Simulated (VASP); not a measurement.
Runs of VASP 6.6.1 on GeH2C. The cell holds a slab with vacuum, 4 atoms: a = 3.253 Å, b = 3.253 Å, c = 32.000 Å, α = 90.00°, β = 90.00°, γ = 120.00°. The cell was built by a generator and needn't be a form met in nature.

| cell | k mesh | smearing | gap on the mesh (eV) | largest force (eV/Å) |
| --- | --- | --- | --- | --- |
| P3m1, 73.29 Å³/atom | 9 × 9 × 1 | gaussian 0.02 eV | 3.35 | 0.03 |
| P3m1, 70.97 Å³/atom | 9 × 9 × 1 | gaussian 0.1 eV | 3.23 | 1.34 |
| P3m1, 73.29 Å³/atom | 9 × 9 × 1 | gaussian 0.1 eV | (a) | 0.03 |
| P3m1, 70.97 Å³/atom | 6 × 6 × 1 | gaussian 0.1 eV | 3.23 | 1.35 |

Alike in all rows: task single point; level PBE+D3(BJ); potentials or basis VASP PAW PBE potentials, release 64 (C, Ge_d, H); no spin polarisation; cutoff (eV) 520.

Task: Fill in the values left out.

Result: (a) 3.34.

A k mesh can miss the band edges, and the runs leave out spin-orbit coupling on Ge.

Cost: 4 timed runs behind this (PBE+D3(BJ) single point; inputs of 4 atoms) needed 61 s to 1.9 min of wall time each, on one MPI rank of Intel Xeon Platinum 8259CL (Skylake/Cascade Lake). Launch command: `mpirun -np 1 vasp_std > vasp.out`. The hosts were shared with other jobs.
